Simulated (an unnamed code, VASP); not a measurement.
# Cross-check of AlGaN2 (ordered alloy, x = 0.5, built in the cubic cell of 8 atoms (invented)) between VASP and the unnamed code

One calculation is typed for both programs; each brings its own data sets. How far apart do they land? The cell is generated by rule, not measured, and may not be a known phase. The cell is taken from a series of runs on this material, whose earlier steps may have relaxed, scaled, displaced or heated it; both programs get it as it stands.

Method: plane waves, with VASP 6.6.1 beside it; r2SCAN, in the unnamed code.

### Step 1. Starting point

Symmetry: P-4m2, No. 115, tetragonal system. Conventional cell: a = 3.139 Å, b = 3.139 Å, c = 4.422 Å, α = 90.00°, β = 90.00°, γ = 90.00°. Ga has 4 N at 1.95 Å nearest. Nearest to Al lie 4 N at 1.89 Å. N has 2 Al at 1.89 Å and 2 Ga at 1.95 Å nearest. Farther neighbours and most contacts between anions are not listed.

### Step 2. The unnamed code: relaxation of cell and atoms, r2SCAN, pair 1

The unnamed code runs on its PAW soft_1 files.

The relaxed volume is the usual yardstick between codes: in a stiff, nearly cubic crystal its relative difference is about their pressure difference at one cell divided by the bulk modulus.

input.yaml reads:

```yaml
crystal:
  lattice:
    - [3.1387480651, 0.0, 0.0]
    - [0.0, 3.1387480651, 0.0]
    - [0.0, 0.0, 4.4217866081]
  atoms:
    - { symbol: Ga, position: [0.0, 0.0, 0.0] }
    - { symbol: Al, position: [0.5, 0.5, 0.5] }
    - { symbol: "N", position: [0.0, 0.5, 0.7390530507] }
    - { symbol: "N", position: [0.5, 0.0, 0.2609469493] }
kpoints:
  mp_grid: { grid: [6, 6, 4] }
hamiltonian:
  xc: r2scan
  pseudopotentials: { kind: paw, paw: { folder: soft_1 } }
scf:
  occupations: { method: fixed }
output:
  forces: true
  stress: true
  eigenvalues: true
relax:
  adjacent_minimum: "off"
  f_tol: 0.001
  max_steps: 60
  cell: { stress_tol: 0.01 }
```

Command:

```console
$ dft run input.yaml --threads 4 --pin off --max-ram 16384MiB --backend cpu --events-out ev --progress --plain --runs-dir out
```

Numbers of over 12 decimals in the logs are rounded to 6 here.

The program printed:

```text
Engine: dft, aarch64-unknown-linux-gnu
Pseudopotentials: kind: paw
Pseudopotential: Ga, paw, valence charge 13, recommended cutoff 500 eV (meta_gga), soft_1/Ga.paw
Pseudopotential: Al, paw, valence charge 3, recommended cutoff 500 eV (meta_gga), soft_1/Al.paw
Pseudopotential: N, paw, valence charge 5, recommended cutoff 500 eV (meta_gga), soft_1/N.paw
Functional definition: r2SCAN
  parameter k0 = 0.174
  parameter k1 = 0.065
  parameter a1 = 4.9479
  exchange = r2scan_x(k0 = k0, k1 = k1, a1 = a1)
  correlation = r2scan_c
Crystal: 4 atoms, lattice volume = 43.562 Å³
Basis set: ecut = 500 eV, 1093 PW (Γ), exchange–correlation on 96×96×144 points (64 copies of the dense FFT grid, shifted against one another)
Bands: 17, of which v1, the nominal top of the filled ones, is band 13 counted from 1 (12 counted from 0)
Symmetry: 8 space group operations
Space group: P-4m2 (ITA 115), of the structure as read, at distance tolerance 3.5e-5 Å
k-points: 30 of 144 (time reversal used)
Non-local potential: Ga, projectors of the file, l = 0: 2, l = 1: 2, l = 2: 3, l = 3: 1
Non-local potential: Al, projectors of the file, l = 0: 2, l = 1: 2, l = 2: 1
Non-local potential: N, projectors of the file, l = 0: 2, l = 1: 2, l = 2: 1
PAW form: soft (Blöchl's): semilocal exchange-correlation on the pseudo side does not see the compensation charge
PAW frozen core: Ga, regenerated for the run's functional (the file was generated under x = pbe(κ = 0.804, μ = 0.219515), c = pbe(β = 0.066725))
PAW frozen core: Al, regenerated for the run's functional (the file was generated under x = pbe(κ = 0.804, μ = 0.219515), c = pbe(β = 0.066725))
PAW frozen core: N, regenerated for the run's functional (the file was generated under x = pbe(κ = 0.804, μ = 0.219515), c = pbe(β = 0.066725))
PAW one-centre angular grid: Ga, 590 points (default); XC on 160 Gauss nodes
PAW one-centre angular grid: Al, 302 points (default); XC on 160 Gauss nodes
PAW one-centre angular grid: N, 302 points (default); XC on 160 Gauss nodes
Initial density: superposition of atomic densities (chi_scale 0.1, normalization cell, long waves kept (reshape's long-wave potential 0.05 eV rms))
Initial wavefunctions: pseudopotential atomic-orbital guess
Functional: x = r2scan, c = r2scan; τ floored in thin density (d = 2e-4 eV/Å³)
SCF iter   1: F=—  HF=-5106.242368 eV  |F-HF|=—  |Δ(HF+E_count)|=         —  Δρ=1.28e-1  dr2=6.71e0  dr2_τ=7.71e-1  ethr=3.10e-3  ⟨swp⟩=4.3  Hψ=2130  notcnv=0  defer=24
preconditioner: auto → none  [insulator: Δε(μ)=4.036 eV  Ē_g=17.505 eV  n_scr=14 (ndim 8)  ℏωp=28.7 eV  f_vac=0.000  ε∞_Penn≈3.7]
SCF iter   2: F=—  HF=-5104.881744 eV  |F-HF|=—  |Δ(HF+E_count)|=    1.36e0  Δρ=5.93e-2  dr2=7.53e-1  dr2_τ=2.64e-1  ethr=3.10e-3  ⟨swp⟩=2.9  Hψ=1299  notcnv=0  defer=55
SCF iter   3: F=—  HF=-5104.817967 eV  |F-HF|=—  |Δ(HF+E_count)|=   6.38e-2  Δρ=2.24e-2  dr2=1.18e-1  dr2_τ=8.57e-3  ethr=2.90e-3  ⟨swp⟩=2.0  Hψ=796  notcnv=0  defer=56
SCF iter   4: F=—  HF=-5104.819020 eV  |F-HF|=—  |Δ(HF+E_count)|=   1.05e-3  Δρ=9.26e-3  dr2=2.23e-2  dr2_τ=5.41e-4  ethr=4.55e-4  ⟨swp⟩=2.0  Hψ=1004  notcnv=0  defer=60
SCF iter   5: F=—  HF=-5104.810173 eV  |F-HF|=—  |Δ(HF+E_count)|=   8.85e-3  Δρ=1.33e-3  dr2=5.16e-4  dr2_τ=3.20e-5  ethr=8.56e-5  ⟨swp⟩=2.1  Hψ=984  notcnv=0  defer=60
SCF iter   6: F=—  HF=-5104.810120 eV  |F-HF|=—  |Δ(HF+E_count)|=   5.27e-5  Δρ=2.97e-4  dr2=3.26e-5  dr2_τ=8.35e-7  ethr=1.98e-6  ⟨swp⟩=2.0  Hψ=931  notcnv=0  defer=60
SCF iter   7: F=—  HF=-5104.810124 eV  |F-HF|=—  |Δ(HF+E_count)|=   3.47e-6  Δρ=5.21e-5  dr2=1.43e-6  dr2_τ=2.25e-8  ethr=1.25e-7  ⟨swp⟩=2.5  Hψ=803  notcnv=0  defer=2
SCF iter   8: F=-5104.810124 eV  HF=-5104.810124 eV  |F-HF|=9.48e-9  |Δ(HF+E_count)|=   9.68e-8  Δρ=5.80e-6  dr2=1.91e-8  dr2_τ=2.38e-10  ethr=3.85e-10  ⟨swp⟩=5.0  Hψ=2757  notcnv=0
SCF 1 converged in 8 iterations: F = -5104.810124 eV  dr2 = 1.91e-8
  greatest PAW one-centre occupation: 0.994 electrons in one spin orbital (limit 2), on the Ga atom at site 0 (counted from 0), in its partial waves of l = 2
relax step   1: F+E_penalty+E_count = -5104.81012359 eV  Δ(F+E_penalty+E_count) = +0.000e0 eV  max|allowed force component| = 6.995e-4 eV/Å  Δτ_max = 0.0000 Å  P = -0.003 GPa  Ω = 43.562 Å³  (8 SCF iters, dr2 threshold 1.00e-7 eV, accepted)
Initial density: handed on by an earlier stage of this run
Initial wavefunctions: pseudopotential atomic-orbital guess (no wavefunctions were taken with the density)
iter 1 solved again at ethr=4.44e-8 eV; its pass at ethr=3.10e-3 eV (dr2=1.15e-5 eV) is discarded
SCF iter   1: F=—  HF=-5104.810123 eV  |F-HF|=—  |Δ(HF+E_count)|=         —  Δρ=5.76e-6  dr2=1.89e-8  dr2_τ=2.21e-10  ethr=4.44e-8  ⟨swp⟩=3.0  Hψ=3655  notcnv=0  defer=60
preconditioner: auto → none  [insulator: Δε(μ)=3.367 eV  Ē_g=16.635 eV  n_scr=14 (ndim 8)  ℏωp=28.7 eV  f_vac=0.000  ε∞_Penn≈4.0]
SCF iter   2: F=—  HF=-5104.810124 eV  |F-HF|=—  |Δ(HF+E_count)|=   2.74e-7  Δρ=3.48e-6  dr2=2.72e-9  dr2_τ=5.52e-10  ethr=7.28e-11  ⟨swp⟩=2.8  Hψ=892  notcnv=0  defer=4
SCF iter   3: F=—  HF=-5104.810124 eV  |F-HF|=—  |Δ(HF+E_count)|=  2.61e-10  Δρ=1.24e-6  dr2=5.66e-10  dr2_τ=5.75e-11  ethr=1.05e-11  ⟨swp⟩=2.2  Hψ=734  notcnv=0  defer=4
SCF iter   4: F=—  HF=-5104.810124 eV  |F-HF|=—  |Δ(HF+E_count)|=  1.29e-10  Δρ=2.24e-7  dr2=2.68e-11  dr2_τ=2.35e-12  ethr=2.18e-12  ⟨swp⟩=2.4  Hψ=774  notcnv=0  defer=4
SCF iter   5: F=-5104.810124 eV  HF=-5104.810124 eV  |F-HF|=4.55e-12  |Δ(HF+E_count)|=  6.37e-12  Δρ=6.75e-8  dr2=6.46e-13  dr2_τ=1.20e-13  ethr=1.00e-12  ⟨swp⟩=6.1  Hψ=2878  notcnv=0
SCF 2 converged in 5 iterations: F = -5104.810124 eV  dr2 = 6.46e-13
relax step   2: F+E_penalty+E_count = -5104.81012359 eV  Δ(F+E_penalty+E_count) = -6.487e-9 eV  max|allowed force component| = 6.556e-4 eV/Å  Δτ_max = 0.0000 Å  P = -0.002 GPa  Ω = 43.562 Å³  stress off target by 6.22e-3 GPa  SCF on the basis re-selected at this cell (its energy is not comparable with the rows above)  (5 SCF iters)
basis re-selected at this cell: Δ(F+E_penalty+E_count) = -6.487e-9 eV, ΔP = +0.000 GPa vs the last step (what re-selecting the basis moved, of the pressure what is left beyond the Pulay correction that the steps carried, after the strain that the cell walked since its last selection, with what the two solves' SCF thresholds leave and, on support functions, any second-order correction that the steps lacked; it is no m [...]
SCF converged after 5 iterations
Free energy (F): -5104.810124 eV
Harris-Foulkes:  -5104.810124 eV  (|F-HF|=4.55e-12)
Internal energy: -5104.810124 eV  (E = F + TS)
E sigma→0 (E₀):  -5104.810124 eV
Fermi energy:    8.161026 eV
--- Per-component energies (eV) ---
  E_band       = -12.294144
  E_kinetic    = 398.152413
  E_local      = -1921.160592  (includes V_loc(G=0)·N_el)
  E_nonlocal   = -9.343385
  E_hartree    = 1120.466369
  E_xc         = -212.108760
  E_vxc        = -257.848465  (∫ρ·V_xc dr)
  E_paw        = -2746.514694  (= ΣΔE_a)
  E_vpaw       = -476.949320  (= ΣTr[D̂ρ^β])
  E_aug_tail   = 0.000022  (compensation charges beyond the density's cutoff)
  E_vtau       = 13.922428  (kinetic-family band-sum trace: ∫τ·v_τ [+ j·A + Jᵃ·Aᵃ] dr)
  E_ewald      = -1733.529195
  E_core_change = -0.772303  (= ΣΔE_core)
  E_smearing   = -0.000000  (= −TS)
  E_closure    = 0.000000  (closes the sum)
  Σ components = -5104.810124   (vs F -5104.810124, Δ=0.00e0)
--- Forces (eV/Å), atoms counted from 1 ---
  atom   1  Ga     0.00000000     0.00000000     0.00000000
  atom   2  Al     0.00000000     0.00000000     0.00000000
  atom   3  N     -0.00000000     0.00000000     0.00065561
  atom   4  N      0.00000000     0.00000000    -0.00065561
  max |Σ_I F_I| component: 6.94e-18 eV/Å
--- Stress (GPa, compression-positive) ---
       -0.000596       0.000000      -0.000000
        0.000000      -0.000596       0.000000
       -0.000000       0.000000      -0.006219
  P = ⅓ Tr σ = -0.0025 GPa (-0.025 kbar)
--- Band table (eV; the first three rows and the last of 30) ---
  k-point 0: bands = [... 9 lower, 5.7666, 7.9473, 8.1610, 8.1610, 11.5278, 12.2459, 16.5441, 20.2714]
  k-point 1: bands = [... 9 lower, 6.0387, 6.8452, 7.7746, 7.7746, 12.6169, 13.1538, 16.8551, 19.2109]
  k-point 2: bands = [... 9 lower, 6.5385, 6.5385, 7.1652, 7.1652, 13.9875, 14.1534, 16.8886, 18.2611]
  k-point 29: bands = [... 9 lower, 4.1371, 4.8152, 4.9212, 4.9212, 14.9466, 14.9466, 17.8272, 19.8747]
--- Relaxed structure (1 steps of the walk, 1 accepted, 1 SCFs on fresh bases) ---
  F+E_penalty+E_count = -5104.81012359 eV   max|allowed force component| = 6.556e-4 eV/Å   (the final SCF, on the basis selected at the relaxed cell)
  cell:  # Å, volume = 43.5623 Å³
    - [3.1387480651, 0.0, 0.0]
    - [0.0, 3.1387480651, 0.0]
    - [0.0, 0.0, 4.4217866081]
  atoms:
    - { symbol: Ga, position: [0.0, 0.0, 0.0] }
    - { symbol: Al, position: [0.5, 0.5, 0.5] }
    - { symbol: N, position: [0.0, 0.5, 0.7390530507] }
    - { symbol: N, position: [0.5, 0.0, 0.2609469493] }
```

It took 4.1 s on 4 threads of Arm Neoverse V1, shared host; peak memory 0.44 GiB.

### Step 3. VASP: relaxation of cell and atoms, r2SCAN, pair 1

The same cell, functional and mesh now go to VASP, with its own data sets.

Lines of VASP's logs that name or quote its potential files are left out.

INCAR reads:

```
SYSTEM = AlGaN2
PREC = Accurate
ENCUT = 660
EDIFF = 1E-07
NELM = 120
ISMEAR = 0
SIGMA = 0.01
LREAL = .FALSE.
ALGO = Normal
METAGGA = R2SCAN
LASPH = .TRUE.
NBANDS = 19
LORBIT = 11
LWAVE = .FALSE.
LCHARG = .FALSE.
ISIF = 3
IBRION = 2
NSW = 80
EDIFFG = -0.005
GGA_COMPAT = .FALSE.
NELMIN = 4
EFERMI = MIDGAP
LMIXTAU = .TRUE.
KPAR = 2
```

POSCAR reads:

```
AlGaN2
1.0
    3.1387480000      0.0000000000      0.0000000000
    0.0000000000      3.1387480000      0.0000000000
    0.0000000000      0.0000000000      4.4217870000
Ga Al N
1 1 2
Direct
    0.0000000000      0.0000000000      0.0000000000
    0.5000000000      0.5000000000      0.4999998869
    0.0000000000      0.5000000000      0.7390530118
    0.5000000000      0.0000000000      0.2609469882
```

KPOINTS reads:

```
Automatic mesh
0
Gamma
6 6 4
0 0 0
```

Potentials, in the order of the species: Ga_d, Al and N (PBE family, release 64).

Command:

```console
$ mpirun -np 2 vasp_std
```

The program printed:

```text
[banner, memory and clock lines left out]
running    2 mpi-ranks, on    1 nodes
 distrk:  each k-point on    1 cores,    2 groups
 distr:  one band on    1 cores,    1 groups

 POSCAR found type information on POSCAR GaAlN
 POSCAR found :  3 types and       4 ions
|                                                                             |
|               ----> ADVICE to this user running VASP <----                  |
|                                                                             |
|     You enforced a specific xc type in the INCAR file but a different       |
|     [... a line on the potential file left out ...]
|     I HOPE YOU KNOW WHAT YOU ARE DOING!                                     |
|                                                                             |

 LDA part: xc-table for (None), standard interpolation
 POSCAR, INCAR and KPOINTS ok, starting setup
 FFT: planning ... GRIDC
 FFT: planning ... GRID_SOFT
 FFT: planning ... GRID
 WAVECAR not read
 entering main loop
       N       E                     dE             d eps       ncg     rms          rms(c)
DAV:   1     0.190912559806E+03    0.19091E+03   -0.15449E+04  1194   0.242E+03
DAV:   2    -0.242113119203E+02   -0.21512E+03   -0.20378E+03  1269   0.497E+02
DAV:   3    -0.495663766667E+02   -0.25355E+02   -0.25058E+02  1325   0.142E+02
DAV:   4    -0.504059571648E+02   -0.83958E+00   -0.83759E+00  1551   0.264E+01
DAV:   5    -0.504193717279E+02   -0.13415E-01   -0.13409E-01  1390   0.304E+00    0.115E+01
DAV:   6    -0.414555648006E+02    0.89638E+01   -0.13502E+01  1682   0.561E+01    0.441E+00
DAV:   7    -0.406337604661E+02    0.82180E+00   -0.15403E+00  1194   0.121E+01    0.278E+00
DAV:   8    -0.428756125372E+02   -0.22419E+01   -0.15600E+00  1407   0.117E+01    0.213E+00
DAV:   9    -0.408207485464E+02    0.20549E+01   -0.97705E-01  1368   0.971E+00    0.403E-01
DAV:  10    -0.410599760232E+02   -0.23923E+00   -0.15699E-01  1191   0.385E+00    0.344E-01
DAV:  11    -0.410351776528E+02    0.24798E-01   -0.14892E-02  1307   0.124E+00    0.289E-01
DAV:  12    -0.410538696789E+02   -0.18692E-01   -0.49034E-03  1264   0.770E-01    0.189E-01
DAV:  13    -0.410719022243E+02   -0.18033E-01   -0.65472E-03  1200   0.866E-01    0.667E-02
DAV:  14    -0.410720300881E+02   -0.12786E-03   -0.89414E-04  1412   0.317E-01    0.364E-02
DAV:  15    -0.410719260368E+02    0.10405E-03   -0.10696E-04  1386   0.236E-01    0.181E-02
DAV:  16    -0.410721456600E+02   -0.21962E-03   -0.55714E-05  1236   0.919E-02    0.530E-03
DAV:  17    -0.410721267913E+02    0.18869E-04   -0.69154E-06  1481   0.347E-02    0.666E-03
DAV:  18    -0.410721535159E+02   -0.26725E-04   -0.81318E-06  1244   0.555E-02    0.491E-03
DAV:  19    -0.410721571148E+02   -0.35989E-05   -0.36541E-06  1486   0.253E-02    0.418E-03
DAV:  20    -0.410721583435E+02   -0.12287E-05   -0.56657E-07  1257   0.133E-02    0.103E-03
DAV:  21    -0.410721583598E+02   -0.16303E-07   -0.30722E-08   787   0.410E-03
   1 F= -.41072158E+02 E0= -.41072158E+02  d E =-.410722E+02
[...]
2 F= -.41072385E+02 E0= -.41072385E+02  d E =-.226751E-03
[...]
3 F= -.41072505E+02 E0= -.41072505E+02  d E =-.346755E-03
[...]
4 F= -.41072505E+02 E0= -.41072505E+02  d E =-.346496E-03
[...]
5 F= -.41072513E+02 E0= -.41072513E+02  d E =-.831988E-05
 trial-energy change:   -0.000008  1 .order   -0.000018   -0.000080    0.000044
 step:   0.4894(harm=  0.6025)  dis= 0.00057  next Energy=   -41.072525 (dE=-0.197E-04)
 bond charge predicted
       N       E                     dE             d eps       ncg     rms          rms(c)
DAV:   1    -0.410725619468E+02   -0.48794E-04   -0.28118E-03  1314   0.705E-01    0.390E-02
DAV:   2    -0.410725295404E+02    0.32406E-04   -0.10574E-04  1566   0.258E-01    0.184E-02
DAV:   3    -0.410725228349E+02    0.67055E-05   -0.19835E-05  1835   0.116E-01    0.569E-03
DAV:   4    -0.410725217554E+02    0.10795E-05   -0.87014E-06  1173   0.314E-02    0.269E-03
DAV:   5    -0.410725237911E+02   -0.20356E-05   -0.16661E-06  1191   0.158E-02    0.174E-03
DAV:   6    -0.410725240762E+02   -0.28515E-06   -0.89857E-08  1010   0.346E-03    0.851E-04
DAV:   7    -0.410725241835E+02   -0.10732E-06   -0.35607E-08   686   0.224E-03    0.109E-04
DAV:   8    -0.410725242319E+02   -0.48360E-07   -0.93303E-09   624   0.128E-03
   6 F= -.41072524E+02 E0= -.41072524E+02  d E =-.193759E-04
 curvature:  -0.29 expect dE=-0.117E-05 dE for cont linesearch -0.588E-06
 trial: gam=-0.11712 g(F)=  0.367E-06 g(S)=  0.370E-05 ort = 0.139E-04 (trialstep = 0.841E+00)
 search vector abs. value=  0.211E-05
 reached required accuracy - stopping structural energy minimisation
```

From OUTCAR (step 3):

```text
ion  position               nearest neighbor table
   1  0.000  0.000  0.000-   3 1.95   4 1.95   3 1.95   4 1.95   2 3.13   2 3.13   2 3.13   2 3.13
                             2 3.13   2 3.13   2 3.13   2 3.13
   2  0.500  0.500  0.500-   4 1.89   4 1.89   3 1.89   3 1.89   1 3.13   1 3.13   1 3.13   1 3.13
                             1 3.13   1 3.13   1 3.13   1 3.13
   3  0.000  0.500  0.739-   2 1.89   2 1.89   1 1.95   1 1.95
   4  0.500  0.000  0.261-   2 1.89   2 1.89   1 1.95   1 1.95

  LATTYP: Found a simple tetragonal cell.
 ALAT       =     3.1387480000
 C/A-ratio  =     1.4087741354

 Subroutine GETGRP returns: Found  8 space group operations
 (whereof  8 operations were pure point group operations)

The static configuration has the point symmetry D_2d.

 Found     30 irreducible k-points:

   k-points           NKPTS =     30   k-points in BZ     NKDIM =     30   number of bands    NBANDS=     19

   dimension x,y,z NGX =    28 NGY =   28 NGZ =   40
   dimension x,y,z NGXF=    56 NGYF=   56 NGZF=   80

   ENCUT  =  660.0 eV  48.51 Ry    6.96 a.u.   6.57  6.57  9.26*2*pi/ulx,y,z

   NELECT =      26.0000    total number of electrons

 k-points in reciprocal lattice and weights: Automatic mesh
   0.00000000  0.00000000  0.00000000       0.007
   0.16666667  0.00000000  0.00000000       0.028
   0.33333333  0.00000000  0.00000000       0.028
   0.50000000  0.00000000  0.00000000       0.014
   0.16666667  0.16666667  0.00000000       0.028
   0.33333333  0.16666667  0.00000000       0.056
   0.50000000  0.16666667  0.00000000       0.028
   0.33333333  0.33333333  0.00000000       0.028
   0.50000000  0.33333333  0.00000000       0.028
[...]
0.50000000  0.33333333  0.50000000       0.028
   0.50000000  0.50000000  0.50000000       0.007

 average (electrostatic) potential at core
       1 -67.6090       2 -75.2705       3 -63.8792       4 -63.8792

 E-fermi :   7.0585

 k-point     1 :       0.0000    0.0000    0.0000
  band No.  band energies     occupation
    ...
      9       2.9863      2.00000
     10       2.9864      2.00000
     11       5.1525      2.00000
     12       5.3788      2.00000
     13       5.3788      2.00000
     14       8.7381      0.00000
     15       9.4741      0.00000
     16      13.7434      0.00000
     17      17.4444      0.00000
     18      17.4444      0.00000
    ...

 k-point     2 :       0.1667    0.0000    0.0000
  band No.  band energies     occupation
    ...
      9       1.9583      2.00000
     10       3.2080      2.00000
     11       3.9784      2.00000
     12       4.8721      2.00000
     13       5.3242      2.00000
     14       9.8536      0.00000
     15      10.4302      0.00000
     16      14.4817      0.00000
     17      16.9529      0.00000
     18      17.6948      0.00000
    ...

 k-point     3 :       0.3333    0.0000    0.0000
  band No.  band energies     occupation
    ...
      9       1.2069      2.00000
     10       2.0399      2.00000
     11       3.7821      2.00000
     12       3.8358      2.00000
     13       5.0880      2.00000
     14      11.4775      0.00000
     15      12.1705      0.00000
     16      14.6740      0.00000
     17      16.2791      0.00000
     18      16.9294      0.00000
    ...

  Total       -0.0001811     -0.0001811     -0.0175057      0.0000000      0.0000000      0.0000000
  in kB       -0.0066495     -0.0066495     -0.6426007      0.0000000      0.0000000      0.0000000
  external PRESSURE =      -0.2186333 kB  Pullay stress =       0.0000000 kB

  energy-cutoff  :      660.00
  volume of cell :       43.65
      direct lattice vectors                 reciprocal lattice vectors
     3.140962379  0.000000000  0.000000000     0.318373759  0.000000000  0.000000000
     0.000000000  3.140962379  0.000000000     0.000000000  0.318373759  0.000000000
     0.000000000  0.000000000  4.424088278     0.000000000  0.000000000  0.226035273

 POSITION                                       TOTAL-FORCE (eV/Angst)
 -----------------------------------------------------------------------------------
      0.00000      3.14096      0.00000         0.000000     -0.000000     -0.000000
      1.57048      1.57048      2.21204         0.000000      0.000000     -0.000000
      0.00000      1.57048      3.26634         0.000000      0.000000     -0.001950
      1.57048      0.00000      1.15774         0.000000     -0.000000      0.001950
 -----------------------------------------------------------------------------------
    total drift:                               -0.000000      0.000000     -0.000068

  FREE ENERGIE OF THE ION-ELECTRON SYSTEM (eV)
  ---------------------------------------------------
  free  energy   TOTEN  =       -41.0725242319 eV

  energy  without entropy=      -41.0725242319  energy(sigma->0) =      -41.07252423

 reached required accuracy - stopping structural energy minimisation

 total charge
# of ion       s       p       d       tot
------------------------------------------
    1        0.755   0.890  10.192  11.837
    2        0.370   0.449   0.000   0.819
    3        1.228   2.600   0.000   3.828
    4        1.228   2.600   0.000   3.828
--------------------------------------------------
tot          3.581   6.539  10.192  20.312

[... 3 further parts left out ...]
```

[end of part 1 of 2]

[Lines on the potential files, build, host, timing and source positions are cut from VASP's logs without a mark.]

[Logs are printed without paths, hosts, clocks, repeated set-up lines and the standing remarks that a program may print on its own settings, such as how far it seeks lower states.]

[Hosts, paths, dates, database ids (printed as entryN), source tags and the programs' standing remarks are cut or masked in the printed files.]

[VASP runs that did not converge can be left out without a line of their own.]
